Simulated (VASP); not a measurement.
# MgI2 in VASP: a series of runs, part 2 of 2

VASP 6.6.1.

**3. Single point, PBE (species swapped into a sheet of the MgCl2 type)**

The input, INCAR:

```
PREC     = Accurate       # precision mode
ENCUT    = 520            # plane-wave cutoff, eV
EDIFF    = 1E-6           # SCF threshold, eV
ISMEAR   = 0              # smearing method
SIGMA    = 0.02           # smearing width, eV
LREAL    = False          # projectors in reciprocal space
LASPH    = True           # aspherical terms in the spheres
NELM     = 100            # most SCF steps
ALGO     = Fast           # electronic algorithm
ISIF     = 2              # what is computed and relaxed
LWAVE    = False          # write WAVECAR
LCHARG   = False          # write CHGCAR
LDIPOL   = True         
IDIPOL   = 3            
DIPOL    = 0.5 0.5 0.301
GGA      = PE             # functional
NBANDS   = 15             # bands
```

The input, KPOINTS:

```
regular mesh
0
Gamma
  6 6 1
```

The input, POSCAR:

```
MgI2
1.0
    4.4470558921      0.0000000000      0.0000000000
    0.0000000000      4.4470558921      0.0000000000
    0.0000000000      0.0000000000     29.9345180800
Mg I
1 2
Direct
    0.5000000000      0.5000000000      0.3006562516
    0.0000000000      0.5000000000      0.3558686406
    0.5000000000      0.0000000000      0.2454438626
```

Potentials or basis: VASP PAW PBE potentials, release 64 (Mg, I).

On the command line:

```bash
> cat potpaw_PBE.64/Mg/POTCAR potpaw_PBE.64/I/POTCAR > POTCAR
> mpirun -np 1 vasp_std > vasp.out
```

OUTCAR:

```text
PREC = Accurate
   ENCUT = 520
   EDIFF = 1E-6
   ISMEAR = 0
   LREAL = False
   LASPH = True
   NELM = 100
   ISIF = 2
   GGA = PE

 ion  position               nearest neighbor table
   1  0.500  0.500  0.301-   2 2.77   2 2.77   3 2.77   3 2.77
   2  0.000  0.500  0.356-   1 2.77   1 2.77
   3  0.500  0.000  0.245-   1 2.77   1 2.77

  LATTYP: Found a simple tetragonal cell.
 ALAT       =     4.4470558921
 C/A-ratio  =     6.7313114128

  Lattice vectors:

 A1 = (   4.4470558921,   0.0000000000,   0.0000000000)
 A2 = (   0.0000000000,   4.4470558921,   0.0000000000)
 A3 = (   0.0000000000,   0.0000000000,  29.9345180800)

Analysis of symmetry for initial positions (statically):
=====================================================================
 Subroutine PRICEL returns:
 Original cell was already a primitive cell.

 Routine SETGRP: Setting up the symmetry group for a
 simple tetragonal supercell.

 Subroutine GETGRP returns: Found  8 space group operations
 (whereof  4 operations were pure point group operations)
 out of a pool of 16 trial point group operations.

The static configuration has the point symmetry C_2v.
 The point group associated with its full space group is D_2d.

Analysis of symmetry for dynamics (positions and initial velocities):
=====================================================================
 Subroutine PRICEL returns:
 Original cell was already a primitive cell.

 Routine SETGRP: Setting up the symmetry group for a
 simple tetragonal supercell.

 Subroutine GETGRP returns: Found  8 space group operations
 (whereof  4 operations were pure point group operations)
 out of a pool of 16 trial point group operations.

The dynamic configuration has the point symmetry C_2v.
 The point group associated with its full space group is D_2d.

 Subroutine INISYM returns: Found  8 space group operations
 (whereof  4 operations are pure point group operations),
 and found     1 'primitive' translations

[... 121 lines left out ...]
 dipolmoment           0.000000      0.000000     -0.000001 electrons x Angstroem

 number of electron      15.9999998 magnetization

 dipolmoment           0.000000      0.000000      0.000031 electrons x Angstroem

 Free energy of the ion-electron system (eV)
  ---------------------------------------------------
  ext. energy  EPLUGINS =         0.00000000
  ---------------------------------------------------
  free energy    TOTEN  =        -7.60960418 eV

  energy without entropy =       -7.60960418  energy(sigma->0) =       -7.60960418

 E-fermi :  -4.8419     XC(G=0):  -1.9456

 val. band max:       -4.9569146718   @ k =   0.5000   0.0000   0.0000
 cond. band min:      -1.4014244665   @ k =   0.0000   0.0000   0.0000
 fundamental gap:      3.5554902053
 Fermi energy:        -4.8419182641

 k-point     1 :       0.0000    0.0000    0.0000
  band No.  band energies     occupation
      1     -16.3038      2.00000
      2     -16.0139      2.00000
      3      -7.2037      2.00000
      4      -6.1286      2.00000
      5      -6.1286      2.00000
      6      -5.7594      2.00000
      7      -5.0913      2.00000
      8      -5.0913      2.00000
      9      -1.4014      0.00000
     10      -0.6179      0.00000
     11       0.8254      0.00000
     12       0.9861      0.00000
     13       1.3974      0.00000
     14       1.7542      0.00000
[... 149 lines left out ...]
      2     -15.8949      2.00000
      3      -8.0651      2.00000
      4      -6.9501      2.00000
      5      -6.3548      2.00000
      6      -6.0916      2.00000
      7      -6.0915      2.00000
      8      -5.7010      2.00000
      9      -0.1134      0.00000
     10      -0.1134      0.00000
     11      -0.0973      0.00000
     12       1.7912      0.00000
     13       3.2682      0.00000
     14       3.6616      0.00000
     15       3.6718      0.00000

------------------------ aborting loop because EDIFF is reached ----------------------------------------

 vacuum level on the upper side and lower side of the slab       (xc-potential included)        -0.005        -0.005

  FORCE on cell =-STRESS in cart. coord.  units (eV):
  Direction    XX          YY          ZZ          XY          YZ          ZX
  --------------------------------------------------------------------------------------
  -------------------------------------------------------------------------------------
  Total       -0.1899045     -0.1899045      0.0651217      0.0000000      0.0000000      0.0000000
  in kB       -0.5139589     -0.5139589      0.1762457      0.0000000      0.0000000      0.0000000
  external PRESSURE =      -0.2838907 kB  Pullay stress =       0.0000000 kB

 VOLUME and BASIS-vectors are now :
 -----------------------------------------------------------------------------
  energy-cutoff  :      520.00
  volume of cell :      591.99
      direct lattice vectors                 reciprocal lattice vectors
     4.447055892  0.000000000  0.000000000     0.224867873  0.000000000  0.000000000
     0.000000000  4.447055892  0.000000000     0.000000000  0.224867873  0.000000000
     0.000000000  0.000000000 29.934518080     0.000000000  0.000000000  0.033406250

 POSITION                                       TOTAL-FORCE (eV/Angst)
 -----------------------------------------------------------------------------------
      2.22353      2.22353      9.00000         0.000000      0.000000     -0.000000
      0.00000      2.22353     10.65276         0.000000      0.000000      0.026167
      2.22353      0.00000      7.34724         0.000000      0.000000     -0.026167
 -----------------------------------------------------------------------------------
    total drift:                               -0.000000     -0.000000      0.000150

  FREE ENERGIE OF THE ION-ELECTRON SYSTEM (eV)
  ---------------------------------------------------
  free  energy   TOTEN  =        -7.6096041756 eV

  energy  without entropy=       -7.6096041756  energy(sigma->0) =       -7.60960418

 vacuum level on the upper side and lower side of the slab         1.498         1.497
```

Run time: 2.5 min. Hardware: 1 thread of Intel Xeon Platinum 8259CL at 2.50GHz (Skylake/Cascade Lake), shared host; peak memory 0.61 GiB.

What came out:

```yaml
Free_energy: -7.6096 eV
Largest_force: 0.026 eV/Å
Band_gap_on_the_k_mesh: 3.56 eV, indirect (least direct gap 3.69 eV)
```

Forces in eV/Å, atoms in the order of the input:
```
Mg   0.000  0.000  0.000
I    0.000  0.000  0.026
I    0.000  0.000 -0.026
```

Caveat: spin-orbit coupling is left out, which moves the levels of the heavy elements.

**4. Single point, PBE**

The input, INCAR:

```
SYSTEM = MgI2
ALGO     = Normal         ! electronic algorithm
DIPOL    = 0.5 0.5 0.301
EDIFF    = 1E-6           ! SCF threshold, eV
ENCUT    = 520            ! plane-wave cutoff, eV
GGA      = PE             ! functional
IDIPOL   = 3            
ISIF     = 2              ! what is computed and relaxed
ISMEAR   = 0              ! smearing method
LASPH    = .TRUE.         ! aspherical terms in the spheres
LCHARG   = .FALSE.        ! write CHGCAR
LDIPOL   = .TRUE.       
LREAL    = .FALSE.        ! projectors in reciprocal space
LWAVE    = .FALSE.        ! write WAVECAR
NBANDS   = 15             ! bands
NELM     = 100            ! most SCF steps
PREC     = Accurate       ! precision mode
SIGMA    = 0.02           ! smearing width, eV
```

The input, KPOINTS:

```
k-points
0
G
  6 6 1
  0 0 0
```

The input, POSCAR:

```
MgI2
1.0
    4.4018165379      0.0000000000      0.0000000000
    0.0000000000      4.4018165379      0.0000000000
    0.0000000000      0.0000000000     29.9345180800
Mg I
1 2
Direct
    0.5000000000      0.5000000000      0.3006562516
    0.0000000000      0.5000000000      0.3568091179
    0.5000000000      0.0000000000      0.2445033853
```

Potentials or basis: VASP PAW PBE potentials, release 64 (Mg, I).

On the command line:

```bash
> cat potpaw_PBE.64/Mg/POTCAR potpaw_PBE.64/I/POTCAR > POTCAR
> mpirun -np 1 vasp_std > vasp.out
```

OUTCAR:

```text
SYSTEM = MgI2
   EDIFF = 1E-6
   ENCUT = 520
   GGA = PE
   ISIF = 2
   ISMEAR = 0
   LASPH = .TRUE.
   LREAL = .FALSE.
   NELM = 100
   PREC = Accurate

 ion  position               nearest neighbor table
   1  0.500  0.500  0.301-   2 2.77   2 2.77   3 2.77   3 2.77
   2  0.000  0.500  0.357-   1 2.77   1 2.77
   3  0.500  0.000  0.245-   1 2.77   1 2.77

  LATTYP: Found a simple tetragonal cell.
 ALAT       =     4.4018165379
 C/A-ratio  =     6.8004919838

  Lattice vectors:

 A1 = (   4.4018165379,   0.0000000000,   0.0000000000)
 A2 = (   0.0000000000,   4.4018165379,   0.0000000000)
 A3 = (   0.0000000000,   0.0000000000,  29.9345180800)

Analysis of symmetry for initial positions (statically):
=====================================================================
 Subroutine PRICEL returns:
 Original cell was already a primitive cell.

 Routine SETGRP: Setting up the symmetry group for a
 simple tetragonal supercell.

 Subroutine GETGRP returns: Found  8 space group operations
 (whereof  4 operations were pure point group operations)
 out of a pool of 16 trial point group operations.

The static configuration has the point symmetry C_2v.
 The point group associated with its full space group is D_2d.

Analysis of symmetry for dynamics (positions and initial velocities):
=====================================================================
 Subroutine PRICEL returns:
 Original cell was already a primitive cell.

 Routine SETGRP: Setting up the symmetry group for a
 simple tetragonal supercell.

 Subroutine GETGRP returns: Found  8 space group operations
 (whereof  4 operations were pure point group operations)
 out of a pool of 16 trial point group operations.

The dynamic configuration has the point symmetry C_2v.
 The point group associated with its full space group is D_2d.

 Subroutine INISYM returns: Found  8 space group operations
 (whereof  4 operations are pure point group operations),
 and found     1 'primitive' translations

[... 121 lines left out ...]

 number of electron      15.9999999 magnetization

 dipolmoment           0.000000      0.000000      0.000003 electrons x Angstroem

 Free energy of the ion-electron system (eV)
  ---------------------------------------------------
  ext. energy  EPLUGINS =         0.00000000
  ---------------------------------------------------
  free energy    TOTEN  =        -7.61233588 eV

  energy without entropy =       -7.61233588  energy(sigma->0) =       -7.61233588

 E-fermi :  -4.7533     XC(G=0):  -1.9063

 val. band max:       -4.8769509617   @ k =   0.5000   0.0000   0.0000
 cond. band min:      -1.3150620383   @ k =   0.0000   0.0000   0.0000
 fundamental gap:      3.5618889234
 Fermi energy:        -4.7532693559

 k-point     1 :       0.0000    0.0000    0.0000
  band No.  band energies     occupation
      1     -16.2774      2.00000
      2     -15.9950      2.00000
      3      -7.2181      2.00000
      4      -6.0271      2.00000
      5      -6.0271      2.00000
      6      -5.7515      2.00000
      7      -5.0282      2.00000
      8      -5.0282      2.00000
      9      -1.3151      0.00000
     10      -0.5610      0.00000
     11       0.9022      0.00000
     12       1.0706      0.00000
     13       1.5074      0.00000
     14       1.8128      0.00000
[... 149 lines left out ...]
      2     -15.8496      2.00000
      3      -8.0059      2.00000
      4      -6.9370      2.00000
      5      -6.3309      2.00000
      6      -6.0637      2.00000
      7      -6.0637      2.00000
      8      -5.7060      2.00000
      9      -0.1255      0.00000
     10      -0.1255      0.00000
     11      -0.1059      0.00000
     12       1.7641      0.00000
     13       3.2841      0.00000
     14       3.6792      0.00000
     15       3.6793      0.00000

------------------------ aborting loop because EDIFF is reached ----------------------------------------

 vacuum level on the upper side and lower side of the slab       (xc-potential included)        -0.007        -0.007

  FORCE on cell =-STRESS in cart. coord.  units (eV):
  Direction    XX          YY          ZZ          XY          YZ          ZX
  --------------------------------------------------------------------------------------
  -------------------------------------------------------------------------------------
  Total       -0.0388527     -0.0388527     -0.0126096      0.0000000      0.0000000      0.0000000
  in kB       -0.1073238     -0.1073238     -0.0348319      0.0000000      0.0000000      0.0000000
  external PRESSURE =      -0.0831598 kB  Pullay stress =       0.0000000 kB

 VOLUME and BASIS-vectors are now :
 -----------------------------------------------------------------------------
  energy-cutoff  :      520.00
  volume of cell :      580.01
      direct lattice vectors                 reciprocal lattice vectors
     4.401816538  0.000000000  0.000000000     0.227178937  0.000000000  0.000000000
     0.000000000  4.401816538  0.000000000     0.000000000  0.227178937  0.000000000
     0.000000000  0.000000000 29.934518080     0.000000000  0.000000000  0.033406250

 POSITION                                       TOTAL-FORCE (eV/Angst)
 -----------------------------------------------------------------------------------
      2.20091      2.20091      9.00000         0.000000      0.000000      0.000000
      0.00000      2.20091     10.68091         0.000000      0.000000     -0.003035
      2.20091      0.00000      7.31909         0.000000      0.000000      0.003035
 -----------------------------------------------------------------------------------
    total drift:                               -0.000000      0.000000      0.000018

  FREE ENERGIE OF THE ION-ELECTRON SYSTEM (eV)
  ---------------------------------------------------
  free  energy   TOTEN  =        -7.6123358773 eV

  energy  without entropy=       -7.6123358773  energy(sigma->0) =       -7.61233588

 vacuum level on the upper side and lower side of the slab         1.521         1.521
```

OSZICAR:

```text
N       E                     dE             d eps       ncg     rms          rms(c)
DAV:   1     0.112661763186E+03    0.11266E+03   -0.37523E+03   300   0.655E+02
DAV:   2     0.901370400776E+01   -0.10365E+03   -0.95631E+02   532   0.106E+02
DAV:   3    -0.718469607396E+01   -0.16198E+02   -0.16110E+02   370   0.533E+01
[... 12 lines left out ...]
DAV:  16    -0.761232601914E+01   -0.96791E-05   -0.46525E-07   290   0.302E-03    0.600E-03
DAV:  17    -0.761233043885E+01   -0.44197E-05   -0.77530E-08   318   0.142E-03    0.442E-03
DAV:  18    -0.761233440735E+01   -0.39685E-05   -0.82750E-08   290   0.118E-03    0.112E-03
DAV:  19    -0.761233552203E+01   -0.11147E-05   -0.35786E-08   332   0.789E-04    0.164E-04
DAV:  20    -0.761233587727E+01   -0.35524E-06   -0.11558E-09   332   0.342E-04
   1 F= -.76123359E+01 E0= -.76123359E+01  d E =-.154356E-19
```

It took 3 min on 1 thread of Intel Xeon Platinum 8259CL at 2.50GHz (Skylake/Cascade Lake), shared host; peak memory 0.64 GiB.

Results:

- Free energy: -7.6123 eV
- Largest force: 0.003 eV/Å
- Band gap on the k mesh: 3.56 eV, indirect (least direct gap 3.71 eV)

Forces on the atoms (eV/Å):
```
Mg   0.000  0.000  0.000
I    0.000  0.000 -0.003
I    0.000  0.000  0.003
```

Levels at points of the mesh, in eV from the valence-band top:
```
           k point  band 6  band 7  band 8  band 9  band 10  band 11
(0.00, 0.00, 0.00)   -0.87   -0.15   -0.15    3.56     4.32     5.78
(0.50, 0.00, 0.00)   -0.96   -0.84    0.00    4.21     5.88     6.08
(0.50, 0.50, 0.00)   -1.19   -1.19   -0.83    4.75     4.75     4.77
```

Caveat: spin-orbit coupling is left out, which moves the levels of the heavy elements.
